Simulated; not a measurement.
## How an unstable AlSi2 structure lowers its energy

Level of theory: DFT PBE, scalar-relativistic, plane waves, PAW. All cells share a 420 eV cutoff and Γ-centred k meshes spaced at most 0.3 Å⁻¹ (0.19 for metals, 2π included).

The start was the rutile type (P4_2/mnm, No. 136), relaxed within its symmetry. A cell of 6 atoms (1 times the primitive one) was then disturbed at random, relaxed without symmetry and relaxed once more on a fine mesh. For metals, differences of a few meV/atom aren't resolved.

Before:

```cif
data_structure
_symmetry_space_group_name_H-M 'P4_2/mnm'
_symmetry_Int_Tables_number 136
_cell_length_a 5.1909
_cell_length_b 5.1909
_cell_length_c 4.5718
_cell_angle_alpha 90.000
_cell_angle_beta 90.000
_cell_angle_gamma 90.000
_cell_volume 123.19
loop_
_atom_site_label
_atom_site_type_symbol
_atom_site_symmetry_multiplicity
_atom_site_Wyckoff_symbol
_atom_site_fract_x
_atom_site_fract_y
_atom_site_fract_z
_atom_site_occupancy
Al1 Al 2 a 0.00000 0.00000 0.00000 1
Si1 Si 4 f 0.33657 0.33657 0.00000 1
```

After:

```
Al Si
1.0
     3.51541    0.00000    0.00000
     0.00000    3.51541    0.00000
     0.00000    0.00000    4.17185
Al Si
1 2
Direct
  0.50000 0.50000 0.50000
  0.00000 0.50000 0.04848
  0.50000 0.00000 0.95152
```

**Question.** Is this a distortion of the same structure or a reconstruction, and what lowers the energy?

**Answer.** A reconstruction, from P4_2/mnm (No. 136) to P-4m2 (No. 115). Each Al has on average 8 Si contacts in place of 6, longer on average (2.54 → 2.73 Å); each Si has on average 4 Si contacts in place of 1, longer on average (2.40 → 2.52 Å).

**Question.** What does it gain?

**Answer.** 497 meV/atom, with the volume going from 20.53 to 17.19 Å³/atom. Against the elements the energy goes from 0.75 to 0.25 eV/atom, so the compound stays hypothetical.

Cost: 4 runs of about 11 core-minutes in all, on Arm Neoverse V1 (shared hosts).